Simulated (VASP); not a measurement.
# Si: surface energy

Si, slab, 12 atoms in the cell. R2SCAN; PAW potentials Si (PBE set).

Crystal: Si, P6_3/mmc; Vacuum (Å): 12; k-point spacing in the plane (1/Å): 0.35; Face: (1 0 0); Atomic planes: 6; Free planes on each face: all; Starting cell: bulk cell relaxed first with the same functional.

## Input

INCAR.step1:
```
PREC     = Accurate       # precision mode
ENCUT    = 320            # plane-wave cutoff, eV
EDIFF    = 1E-7           # SCF threshold, eV
ISMEAR   = 0              # smearing method
SIGMA    = 0.05           # smearing width, eV
LREAL    = F              # projectors in reciprocal space
LASPH    = T              # aspherical terms in the spheres
ALGO     = Normal         # electronic algorithm
NELM     = 120            # most SCF steps
LWAVE    = F              # write WAVECAR
LCHARG   = F              # write CHGCAR
METAGGA  = R2SCAN         # meta-GGA
LMIXTAU  = T            
KPAR     = 8             
```

INCAR.step2, as INCAR.step1 but for:
```
- KPAR = 8
```

INCAR.step3, as INCAR.step2 but for:
```
+ LVHAR = T
+ LVACPOTAV = T
+ LDIPOL = T
+ IDIPOL = 3
+ DIPOL = 0.5 0.5 0.5
+ IBRION = 2
+ NSW = 80
+ EDIFFG = -0.005
+ ISIF = 2
```

KPOINTS.step1:
```
Automatic mesh
0
Gamma
  5 3 16
  0 0 0
```

KPOINTS.step2:
```
Automatic mesh
0
Gamma
  5 3 1
  0 0 0
```

POSCAR.step1:
```
Si
1.0
    3.8297477389      0.0000000000      0.0000000000
    0.0000000000      6.3336730441      0.0000000000
    1.9148738695      0.0000000000      3.3166588320
Si
4
Direct
    0.6666666700      0.9369905000      0.6666666700
    0.3333333300      0.4369905000      0.3333333300
    0.6666666700      0.5629612006      0.6666666700
    0.3333333300      0.0629612006      0.3333333300
```

POSCAR.step2:
```
Si
1.0
    3.8297477389      0.0000000000      0.0000000000
    0.0000000000      6.3336730441      0.0000000000
    0.0000000000      0.0000000000     19.7388706302
Si
12
Direct
    0.0000000050      0.9369905000      0.3599776856
    0.4999999950      0.4369905000      0.3039687585
    0.0000000050      0.5629612006      0.3599776856
    0.4999999950      0.0629612006      0.3039687585
    0.5000000050      0.9369905000      0.5280044636
    0.9999999950      0.4369905000      0.4719955364
    0.5000000050      0.5629612006      0.5280044636
    0.9999999950      0.0629612006      0.4719955364
    0.0000000050      0.9369905000      0.6960312415
    0.4999999950      0.4369905000      0.6400223144
    0.0000000050      0.5629612006      0.6960312415
    0.4999999950      0.0629612006      0.6400223144
```

Commands (each step's output is kept before the next begins):
```
cat potpaw_PBE.64/Si/POTCAR > POTCAR
cp INCAR.step1 INCAR
cp KPOINTS.step1 KPOINTS
cp POSCAR.step1 POSCAR
mpirun -np 8 vasp_std > vasp.out
rm WAVECAR CHG
cp INCAR.step2 INCAR
cp KPOINTS.step2 KPOINTS
cp POSCAR.step2 POSCAR
mpirun -np 8 vasp_std > vasp.out
rm WAVECAR CHG
cp INCAR.step3 INCAR
mpirun -np 8 vasp_std > vasp.out
```

## Result

- Surface energy (J/m²): 1.36
- Surface energy, atoms not relaxed (J/m²): 1.54
- Work function, upper and lower face (eV): 4.73, 4.73

Work function: 4.73 eV on both faces.

Spacings from the top against the bulk: -20.0 %, +0.8 %, -0.4 %.

Limits: The face is cut as in the bulk; no reconstruction is tried; band edges are those on the mesh, and even and odd meshes hold different points.

VASP 6.6.1 took 1261 s on 8 cores (Intel Xeon Platinum 8259CL @ 2.50GHz (Skylake/Cascade Lake)), a shared host.
